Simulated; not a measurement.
**VF₃, relaxation**

input.yaml:

```yaml
crystal:
  lattice:
    - [2.447802, 4.239716, 0.0]
    - [-2.447802, 4.239716, 0.0]
    - [0.0, -2.826478, 4.12413]
  atoms:
    - { symbol: V, position: [0.0, 0.0, 0.0] }
    - { symbol: F, position: [0.1752, 0.3241, 0.249] }
    - { symbol: F, position: [0.7497, 0.1752, 0.249] }
    - { symbol: F, position: [0.3241, 0.7497, 0.249] }
    - { symbol: F, position: [0.8248, 0.6759, 0.751] }
    - { symbol: F, position: [0.2503, 0.8248, 0.751] }
    - { symbol: F, position: [0.6759, 0.2503, 0.751] }
    - { symbol: V, position: [0.5, 0.5, 0.5] }
  symmetry: { tolerance: 0.0003 }
kpoints:
  mp_grid: { grid: [5, 5, 5], shift: [0, 0, 0] }
magnetization:
  spin_polarized: false
scf:
  occupations: { method: fermi_dirac }
  lower_state_search: "off"
hamiltonian:
  pseudopotentials: { kind: paw }
  xc: lda
basis:
  ecutwfc: 420
  fft_grid_basis: typed
relax:
  max_steps: 40
  cell: { p_target: 0.0 }
  f_tol: 0.03
output:
  forces: true
  stress: true
  eigenvalues: true
  bader: true
  populations: true
  elf: true
  write_potential: true
  volumetric_format: npy
  dos:
    e_range: [-12, 8]
    de: 0.05
    projected: { site_lists: { F: [F], V: [V] } }
  write_density: true
checkpoint:
  read: saved_state
```

The command:

```bash
dft run input.yaml --threads 2 --pin off --max-ram 3584MiB --backend cpu --events-out ev --progress --plain --runs-dir out
```

Origin of the cell: a known structure type with other elements, at an estimated volume, so it need not be a known compound.

The smearing width isn't typed, so it takes its default of 0.1 eV.

The saved state is a converged single point of the same cell.

Excerpt of the output:

```
Pseudopotentials: kind: paw
Pseudopotential: V, paw, valence charge 13, recommended cutoff 420 eV (normal), V.paw
Pseudopotential: F, paw, valence charge 7, recommended cutoff 420 eV (normal), F.paw
Functional definition: SPW92
  exchange = slater_x
  correlation = pw_c
Crystal: 8 atoms, lattice volume = 85.600 Å³
Basis set: ecut = 420 eV, 1687 PW (Γ)
Bands: 42, of which v1, the nominal top of the filled ones, is band 34 counted from 1 (33 counted from 0)
Symmetry: 6 space group operations
Space group: R-3 (ITA 148), of the structure as read, at distance tolerance 1.3e-3 Å
k-points: 23 of 125
[… 5 lines left out …]
Initial density: read from a saved state, or passed on in memory by an earlier SCF of this step, an earlier step, the calling program or the single point that the run made first
Functional: x = slater, c = lda
SCF iter   1: F=—  HF=-10487.481420 eV  Δρ=2.01e-3  dr2=4.10e-3
SCF iter   2: F=—  HF=-10487.481796 eV  Δρ=4.28e-4  dr2=8.58e-5
SCF iter   3: F=—  HF=-10487.481795 eV  Δρ=3.36e-4  dr2=5.47e-5
SCF iter   4: F=—  HF=-10487.481784 eV  Δρ=1.12e-4  dr2=9.84e-6
SCF iter   5: F=—  HF=-10487.481783 eV  Δρ=1.93e-5  dr2=2.46e-7
SCF iter   6: F=-10487.481783 eV  HF=-10487.481783 eV  Δρ=7.30e-6  dr2=4.37e-8
relax step   1: F+E_penalty+E_count = -10487.481783 eV  Δ(F+E_penalty+E_count) = +0.000e0 eV  max|allowed force component| = 7.979e-1 eV/Å  Δτ_max = 0.0000 Å  P = +31.456 GPa  Ω = 85.600 Å³ […]
relax step   2: F+E_penalty+E_count = -10488.341108 eV  Δ(F+E_penalty+E_count) = -8.593e-1 eV  max|allowed force component| = 3.004e-1 eV/Å  Δτ_max = 0.0180 Å  P = +11.291 GPa  Ω = 93.046 Å³ […]
relax step   3: F+E_penalty+E_count = -10488.482299 eV  Δ(F+E_penalty+E_count) = -1.412e-1 eV  max|allowed force component| = 7.200e-2 eV/Å  Δτ_max = 0.0090 Å  P = +1.331 GPa  Ω = 97.738 Å³ […]
relax step   4: F+E_penalty+E_count = -10488.484203 eV  Δ(F+E_penalty+E_count) = -1.904e-3 eV  max|allowed force component| = 4.519e-2 eV/Å  Δτ_max = 0.0069 Å  P = +0.150 GPa  Ω = 98.171 Å³ […]
relax step   5: F+E_penalty+E_count = -10488.489285 eV  Δ(F+E_penalty+E_count) = -5.082e-3 eV  max|allowed force component| = 2.777e-2 eV/Å  Δτ_max = 0.0186 Å  P = -0.470 GPa  Ω = 98.049 Å³ […]
relax step   6: F+E_penalty+E_count = -10488.505991 eV  Δ(F+E_penalty+E_count) = -1.671e-2 eV  max|allowed force component| = 3.704e-2 eV/Å  Δτ_max = 0.0746 Å  P = -1.742 GPa  Ω = 96.756 Å³ […]
relax step   7: F+E_penalty+E_count = -10488.523620 eV  Δ(F+E_penalty+E_count) = -1.763e-2 eV  max|allowed force component| = 3.439e-3 eV/Å  Δτ_max = 0.0282 Å  P = -0.011 GPa  Ω = 95.051 Å³ […]
relax step   8: F+E_penalty+E_count = -10488.525946 eV  Δ(F+E_penalty+E_count) = -2.326e-3 eV  max|allowed force component| = 4.123e-3 eV/Å  Δτ_max = 0.0125 Å  P = -0.079 GPa  Ω = 94.707 Å³ […]
relax step   9: F+E_penalty+E_count = -10488.525765 eV  Δ(F+E_penalty+E_count) = +1.812e-4 eV  max|allowed force component| = 1.713e-4 eV/Å  Δτ_max = 0.0025 Å  P = +0.007 GPa  Ω = 94.739 Å³ […]
relax step  10: F+E_penalty+E_count = -10488.646234 eV  Δ(F+E_penalty+E_count) = -1.205e-1 eV  max|allowed force component| = 1.260e-3 eV/Å  Δτ_max = 0.0000 Å  P = +2.203 GPa  Ω = 94.739 Å³  stress off target by 2.68e0 GPa […]
relax step  11: F+E_penalty+E_count = -10488.657809 eV  Δ(F+E_penalty+E_count) = -1.157e-2 eV  max|allowed force component| = 1.187e-2 eV/Å  Δτ_max = 0.1000 Å  P = +1.080 GPa  Ω = 98.644 Å³ […]
relax step  12: F+E_penalty+E_count = -10488.582524 eV  Δ(F+E_penalty+E_count) = +7.529e-2 eV  max|allowed force component| = 6.279e-2 eV/Å  Δτ_max = 0.1950 Å  P = -3.024 GPa  Ω = 105.895 Å³ […]
relax step  13: F+E_penalty+E_count = -10488.632764 eV  Δ(F+E_penalty+E_count) = -5.024e-2 eV  max|allowed force component| = 9.558e-3 eV/Å  Δτ_max = 0.0464 Å  P = +0.108 GPa  Ω = 104.355 Å³ […]
relax step  14: F+E_penalty+E_count = -10488.630231 eV  Δ(F+E_penalty+E_count) = +2.533e-3 eV  max|allowed force component| = 4.957e-3 eV/Å  Δτ_max = 0.0396 Å  P = +0.207 GPa  Ω = 104.679 Å³ […]
relax step  15: F+E_penalty+E_count = -10488.615601 eV  Δ(F+E_penalty+E_count) = +1.463e-2 eV  max|allowed force component| = 1.371e-3 eV/Å  Δτ_max = 0.0847 Å  P = -0.782 GPa  Ω = 105.709 Å³ […]
relax step  16: F+E_penalty+E_count = -10488.625532 eV  Δ(F+E_penalty+E_count) = -9.931e-3 eV  max|allowed force component| = 2.420e-3 eV/Å  Δτ_max = 0.0273 Å  P = +0.047 GPa  Ω = 105.117 Å³ […]
relax step  17: F+E_penalty+E_count = -10488.624703 eV  Δ(F+E_penalty+E_count) = +8.285e-4 eV  max|allowed force component| = 1.524e-3 eV/Å  Δτ_max = 0.0157 Å  P = +0.006 GPa  Ω = 105.186 Å³ […]
relax step  18: F+E_penalty+E_count = -10488.756528 eV  Δ(F+E_penalty+E_count) = -1.318e-1 eV  max|allowed force component| = 1.565e-3 eV/Å  Δτ_max = 0.0000 Å  P = +0.633 GPa  Ω = 105.186 Å³  stress off target by 9.59e-1 GPa […]
relax step  19: F+E_penalty+E_count = -10488.757871 eV  Δ(F+E_penalty+E_count) = -1.343e-3 eV  max|allowed force component| = 6.018e-3 eV/Å  Δτ_max = 0.0624 Å  P = +0.091 GPa  Ω = 105.546 Å³ […]
relax step  20: F+E_penalty+E_count = -10488.758811 eV  Δ(F+E_penalty+E_count) = -9.395e-4 eV  max|allowed force component| = 2.753e-3 eV/Å  Δτ_max = 0.0562 Å  P = +0.265 GPa  Ω = 105.477 Å³ […]
relax step  21: F+E_penalty+E_count = -10488.758011 eV  Δ(F+E_penalty+E_count) = +7.997e-4 eV  max|allowed force component| = 2.751e-3 eV/Å  Δτ_max = 0.0123 Å  P = +0.041 GPa  Ω = 105.657 Å³ […]
relax step  22: F+E_penalty+E_count = -10488.757845 eV  Δ(F+E_penalty+E_count) = +1.664e-4 eV  max|allowed force component| = 1.891e-4 eV/Å  Δτ_max = 0.0025 Å  P = +0.003 GPa  Ω = 105.686 Å³ […]
relax step  23: F+E_penalty+E_count = -10488.761667 eV  Δ(F+E_penalty+E_count) = -3.822e-3 eV  max|allowed force component| = 1.887e-4 eV/Å  Δτ_max = 0.0000 Å  P = +0.027 GPa  Ω = 105.686 Å³  stress off target by 1.09e-1 GPa […]
relax step  24: F+E_penalty+E_count = -10488.761688 eV  Δ(F+E_penalty+E_count) = -2.160e-5 eV  max|allowed force component| = 1.761e-4 eV/Å  Δτ_max = 0.0008 Å  P = +0.000 GPa  Ω = 105.706 Å³ […]
relax step  25: F+E_penalty+E_count = -10488.761776 eV  Δ(F+E_penalty+E_count) = -8.771e-5 eV  max|allowed force component| = 1.790e-4 eV/Å  Δτ_max = 0.0000 Å  P = +0.001 GPa  Ω = 105.706 Å³  stress off target by 2.95e-2 GPa […]
SCF 25 converged in 6 iterations: F = -10488.761776 eV  dr2 = 5.31e-11
basis re-selected at this cell: Δ(F+E_penalty+E_count) = -8.771e-5 eV, ΔP = +0.001 GPa vs the last step (what re-selecting the basis moved, of the pressure what is left beyond the Pulay corre […]
SCF converged after 6 iterations
Free energy (F): -10488.761776 eV
Harris-Foulkes:  -10488.761776 eV  (|F-HF|=3.27e-11)
Internal energy: -10488.499410 eV  (E = F + TS)
E sigma→0 (E₀):  -10488.630593 eV
Entropy (-TS):   -0.262366 eV (-32.796 meV/atom)
Fermi energy:    6.170116 eV
--- Per-component energies (eV) ---
  E_band       = -884.033173
  E_kinetic    = 1899.431811
  E_local      = -7558.904960  (includes V_loc(G=0)·N_el)
  E_nonlocal   = 373.181546
  E_hartree    = 3063.605862
  E_xc         = -721.641351
  E_vxc        = -929.050345  (∫ρ·V_xc dr)
  E_paw        = -3247.218855  (= ΣΔE_a)
  E_vpaw       = -795.916036  (= ΣTr[D̂ρ^β])
  E_aug_tail   = 0.012727  (compensation charges beyond the density's cutoff)
  E_ewald      = -4298.338000
  E_core_change = 1.371810  (= ΣΔE_core)
  E_smearing   = -0.262366  (= −TS)
  Σ components = -10488.761776   (vs F -10488.761776, Δ=0.00e0)
--- Forces (eV/Å), atoms counted from 1 ---
  atom   1  V      0.000000     0.000000     0.000000
  atom   2  F      0.000069    -0.000167     0.000122
  atom   3  F      0.000110     0.000143     0.000122
  atom   4  F     -0.000179     0.000024     0.000122
  atom   5  F     -0.000069     0.000167    -0.000122
  atom   6  F     -0.000110    -0.000143    -0.000122
  atom   7  F      0.000179    -0.000024    -0.000122
  atom   8  V     -0.000000     0.000000     0.000000
  max |Σ_I F_I| component: 0.0 eV/Å
--- Stress (GPa, compression-positive) ---
        0.016495      -0.000000       0.000000
        0.000000       0.016495       0.000000
        0.000000       0.000000      -0.029499
  P = ⅓ Tr σ = 0.0012 GPa (0.012 kbar)
--- Relaxed structure (21 steps of the walk, 21 accepted, 4 SCFs on fresh bases) ---
  F+E_penalty+E_count = -10488.761776 eV   max|allowed force component| = 1.790e-4 eV/Å   (the final SCF, on the basis selected at the relaxed cell)
  cell:  # Å, volume = 105.7064 Å³
    - [2.652808, 4.594799, 3.713e-7]
    - [-2.652808, 4.594799, 3.713e-7]
    - [-2.700e-18, -3.063200, 4.336097]
  atoms:
    - { symbol: V, position: [1.542e-18, 0.0, 0.0] }
    - { symbol: F, position: [0.249915, 0.250086, 0.249994] }
    - { symbol: F, position: [0.749994, 0.249915, 0.249994] }
    - { symbol: F, position: [0.250086, 0.749994, 0.249994] }
    - { symbol: F, position: [0.750085, 0.749914, 0.750006] }
    - { symbol: F, position: [0.250006, 0.750085, 0.750006] }
    - { symbol: F, position: [0.749914, 0.250006, 0.750006] }
    - { symbol: V, position: [0.5, 0.5, 0.5] }
--- Löwdin populations: 8 sites ---
  site symbol       q [e]
     0      V     11.6698
     1      F      7.4175
     2      F      7.4175
     3      F      7.4175
     4      F      7.4175
     5      F      7.4175
     6      F      7.4175
     7      V     11.6698
  spilling = 0.002285 (of n_electrons = 68.000000)
--- Bader charges: 8 sites ---
  site symbol  charge [e]  shift [e]
     0      V      2.0038     0.0031
     1      F     -0.6679     0.0010
     2      F     -0.6679     0.0010
     3      F     -0.6679     0.0010
     4      F     -0.6679     0.0010
     5      F     -0.6679     0.0010
     6      F     -0.6679     0.0010
     7      V      2.0038     0.0031
  estimated error of the sums over rays = 7.1e-4 e
```

Before:

Space group R-3c (No. 167); the run's cell has a = 4.896 Å, b = 4.896 Å, c = 5.000 Å, α = 119.31°, β = 119.31°, γ = 60.00°. Shortest distances: F–V 1.78 Å, F–F 2.52 Å, V–V 3.50 Å.

The relaxed structure.

Space group Pm-3m (No. 221); the run's cell has a = 5.306 Å, b = 5.306 Å, c = 5.309 Å, α = 119.98°, β = 119.98°, γ = 60.00°. Shortest distances: F–V 1.88 Å, F–F 2.65 Å.

| Item | Value |
| --- | --- |
| Free energy lowered by | 160.0 meV/atom |
| Volume change | 23.49 % |
| Final pressure | 0.00 GPa |
| Relaxation steps listed | 25 |
| Formation energy (elements under the same functional, gases as molecules, uncorrected) | -2.944 eV/atom |
| Gap on the mesh | none (metal) |

Caveats: no spin polarisation, so a magnetic state may lie lower; the k mesh is coarse if the cell is a metal; the relaxation held the start's symmetry, so the end may be a saddle point.

The run took 110 s on 2 threads of Arm Neoverse V2, on a shared host, peak memory 0.42 GiB, from a saved density.
